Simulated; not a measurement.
BeS (honeycomb monolayer) was relaxed with 5 functionals in a PAW code, cell and atoms free, the symmetry of the start kept (meshes: PBE 12×12×1, r2SCAN 12×12×1, PBEsol 12×12×1, LDA 12×12×1, HSE06 6×6×1). All values are calculated for a non-magnetic cell, which may be hypothetical.

The r2SCAN result:
```
CELL_PARAMETERS angstrom
3.44874 0.00000 0.00000
-1.72437 2.98670 0.00000
0.00000 0.00000 24.60000
ATOMIC_POSITIONS crystal
Be 0.33333 0.66667 0.33333
S 0.66667 0.33333 0.33333
```
The sheet repeats along a and b alone.

The sheet's in-plane cell has a = 3.449 Å, b = 3.449 Å (γ = 120.0°), and its outermost atoms lie 0.00 Å apart along the normal. Around Be lie 3 S at 1.99 Å; around S lie 3 Be at 1.99 Å.

Question: How does the cell change with LDA?

Answer: a = 3.408 Å; the area differs by -2.4 % from r2SCAN's. Around Be lie 3 S at 1.97 Å; around S lie 3 Be at 1.97 Å.

Question: How does the cell change with HSE06?

Answer: a = 3.442 Å; the area differs by -0.4 % from r2SCAN's. Be is surrounded by 3 S at 1.99 Å; S is surrounded by 3 Be at 1.99 Å.

Question: Held at the r2SCAN cell, what mean stress do LDA and PBE find, and does its sign point to their own minimum?

Answer: Yes. LDA -1.27 N/m, and its relaxed area is -2.4 % from r2SCAN's; PBE +0.18 N/m, and its relaxed area is +0.3 % from r2SCAN's. Compression counts positive, so a positive stress asks for a larger cell.

Timing: 7 timed runs behind this (inputs of 2 atoms) took 2.2 to 78 s of wall time each (median 18 s), on 2 threads of AMD EPYC 7R13 (Zen 3), plus one NVIDIA H100 GPU for 5 of the runs. Among them: LDA single point, 2.2 s on 2 threads; HSE06 relaxation, 78 s on one NVIDIA H100 GPU, with 2 threads. This isn't a like-for-like benchmark. The hosts were shared, so the times are rough. The program was a development build.
